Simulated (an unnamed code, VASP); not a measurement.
Ti2Pt3: VASP beside the unnamed code

The input INCAR:

```
PREC     = Accurate       # precision mode
ENCUT    = 600            # plane-wave cutoff, eV
EDIFF    = 1E-6           # SCF threshold, eV
ISMEAR   = 0              # smearing method
SIGMA    = 0.1            # smearing width, eV
LREAL    = F              # projectors in reciprocal space
LASPH    = T              # aspherical terms in the spheres
NELM     = 80             # most SCF steps
ALGO     = Normal         # electronic algorithm
ISIF     = 3              # what is computed and relaxed
LWAVE    = F              # write WAVECAR
LCHARG   = F              # write CHGCAR
GGA      = PE             # functional
IBRION   = 2              # ionic algorithm
NSW      = 90             # ionic steps
EDIFFG   = -0.04          # ionic threshold
```

Contents of KPOINTS:

```
Automatic mesh
0
Gamma
  4 4 4
```

POSCAR

```
Ti2Pt3
1.0
    4.5466544100      0.0000000000      0.0000000000
    0.0000000000      4.5466544100      0.0000000000
    0.0000000000      0.0000000000      4.5466544100
Ti Pt
2 3
Direct
    0.5000000000      0.5000000000      0.5000000000
    0.0000000000      0.0000000000      0.0000000000
    0.0000000000      0.5000000000      0.5000000000
    0.5000000000      0.0000000000      0.5000000000
    0.5000000000      0.5000000000      0.0000000000
```

Input for the unnamed code:

```yaml
crystal:
  lattice:
    - [4.54665441, 0.0, 0.0]
    - [0.0, 4.54665441, 0.0]
    - [0.0, 0.0, 4.54665441]
  atoms:
    - { symbol: Ti, position: [0.5, 0.5, 0.5] }
    - { symbol: Ti, position: [0.0, 0.0, 0.0] }
    - { symbol: Pt, position: [0.0, 0.5, 0.5] }
    - { symbol: Pt, position: [0.5, 0.0, 0.5] }
    - { symbol: Pt, position: [0.5, 0.5, 0.0] }
basis:
  ecutwfc: 420
kpoints:
  mp_grid: { grid: [4, 4, 4] }
hamiltonian:
  xc: pbe
scf:
  occupations: { method: gaussian, width: 0.1 }
  lower_state_search: "off"
output:
  forces: true
  stress: true
  eigenvalues: true
relax:
  adjacent_minimum: "off"
  f_tol: 0.04
  max_steps: 70
  cell: { stress_tol: 0.4 }
```

Alike in both runs: task relaxation of cell and atoms; functional PBE; k mesh 4 × 4 × 4; occupations gaussian, width 0.1 eV; no spin polarisation.

|  | VASP | unnamed code |
| --- | --- | --- |
| version | VASP 6.6.1 | unnamed code |
| potentials or method | VASP PAW PBE potentials, release 64 (Ti_sv, Pt) | scalar-relativistic, plane waves, PAW |
| plane-wave cutoff (eV) | 600 | 420 |
| valence electrons in the cell | 54 | 78 |

|  | VASP | unnamed code | unnamed code less VASP |
| --- | --- | --- | --- |
| gap on the k mesh at the Fermi level, each at its own relaxed structure (eV) | none | none | - |
| relaxed volume (Å³/atom) | 20.24 | 20.22 | -0.022 |
| relaxed cell length with the largest relative difference (Å) | 4.660 | 4.659 | -0.0016 |
| energy change over the relaxation (meV/atom) | -41 | -39 | +1.7 |

A gap of «none» marks a metal or a gap that the smearing closes. The two sets of potentials don't hold the same shells in valence.

Caveats: the bands computed are all filled at some k points, so no gap is given. The runs have no spin-orbit coupling, so splittings on Pt are missing.

Cost of the runs:

- unnamed code: 11 s of wall time on 1 thread of an Arm Neoverse V2, started by `dft run input.yaml --threads 1 --pin off --max-ram 2560MiB --backend cpu --events-out ev --progress --plain --runs-dir out`.

Each run was timed once on a host shared with other jobs, which can slow it. The unnamed code's time covers its whole relaxation, of 4 steps. The unnamed code was a development build.
